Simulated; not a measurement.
**Calculated ⁷³Ge nuclear quadrupole resonance for Ge2Pt**

Cell: a structure deposited in the COD, its atoms then relaxed with PBE in this cell.

Space group Pnnm (No. 58); a = 5.7790, b = 6.1970, c = 2.9140 Å.

```csv
site,Wyckoff,site symmetry,x,y,z
Ge,4g,..m,0.1657,0.6281,0.0000
Pt,2a,..2/m,0.0000,0.0000,0.0000
```

One atom of each set is listed.

All values are calculated (DFT, r2SCAN, plane waves and PAW, scalar-relativistic, 500 eV cutoff, Γ-centred 8×8×16 k-points, Fermi–Dirac smearing 0.05 eV), not measured.

⁷³Ge: I = 9/2, Q = -196.0 mb (year-2017 value). Static lattice, zero field.

Problem. At which frequencies do the ⁷³Ge NQR lines lie?

Solution. For I = 9/2 and η = 0 the lines are |C_Q|/24 times 1, 2, 3 and 4; η shifts the lowest up most.

```csv
site,atoms,V_zz (10²¹ V/m²),C_Q (MHz),η,line frequencies (MHz)
Ge,4,10.36,-49.1,0.55,"3.87, 4.88, 5.76, 7.98"
```

With no gap above 0.1 eV, as in a metal, the gradients converge slowly in k; expect changes of a tenth or more on a denser mesh. Without spin–orbit coupling the gradients at and beside Pt can be off by some per cent, at some sites by more.

The run behind this (6 atoms in its input) took 51 s (wall time) on one thread of AMD EPYC 9R45 (Zen 5), with a peak memory of 1.4 GiB. The command was `dft run input.yaml --threads 1 --pin off --max-ram 3072MiB --backend cpu --events-out ev --progress --plain --runs-dir out`. The host was shared with other jobs. The program was a development build.
